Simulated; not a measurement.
Free-standing sheet of GdClF, relaxed with PBE+U+D3(BJ):

```xyz
3
Lattice="3.5931 0.0000 0.0000 -1.7965 3.1117 0.0000 0.0000 0.0000 32.0000" Properties=species:S:1:pos:R:3 pbc="T T F"
Gd    0.0000    0.0000   16.1898
F     0.0000    2.0745   17.4478
Cl    0.0000    2.0745   14.3625
```

All runs: unnamed code, plane waves and PAW. First level: PBE+U+D3(BJ), scalar-relativistic. Settings: cutoff 420 eV, Γ-centred mesh 9×9×1 on the computed 3-atom cell, Gaussian smearing of 0.02 eV; U_eff Gd 6.00 eV on the f shells (Löwdin-orthogonalised atomic orbitals); collinear spin with starting moments 7.8 0.0 0.0 μB. No periodic images along c.

```json
{"Band gap on the sampled k points": "1.22 eV", "Least direct gap": "1.43 eV", "Ionisation potential from the Kohn-Sham band edge": "3.71 eV (top face), 4.65 eV (bottom face)", "Electron affinity from the Kohn-Sham band edge": "2.49 eV (top face), 3.44 eV (bottom face)", "Nature of the gap": "between opposite spins; within one spin it is 1.56 eV (up) and 5.06 eV (down) at most", "Moment": "8.00 μB per cell"}
```

(1) What does PBE+U+D3(BJ) with spin-orbit coupling give at the same atoms (9×9×1 mesh, 420 eV, moments along c)?

The easy axis wasn't searched, and levels with spin-orbit coupling depend on the moments' direction.

The sheet is a generated trial structure of the 1H type, which may not exist.

Answers

(1) Band gap on the sampled k points 1.22 eV; least direct gap 1.43 eV; ionisation potential from the Kohn-Sham band edge 3.71 eV (top face), 4.65 eV (bottom face); electron affinity from the Kohn-Sham band edge 2.48 eV (top face), 3.43 eV (bottom face).

Wall-clock times with 3 atoms in the input: PBE+U+D3(BJ) single point, 45 s; PBE+U+D3(BJ) single point with spin-orbit coupling, 3.1 min. They ran on 4 threads of Arm Neoverse V1. Launch command: `dft run input.yaml --threads 4 --pin off --max-ram 10240MiB --backend cpu --events-out ev --progress --plain --runs-dir out`. The times give a sense of scale, and aren't a controlled comparison. The hosts were shared, and the program was a development build.
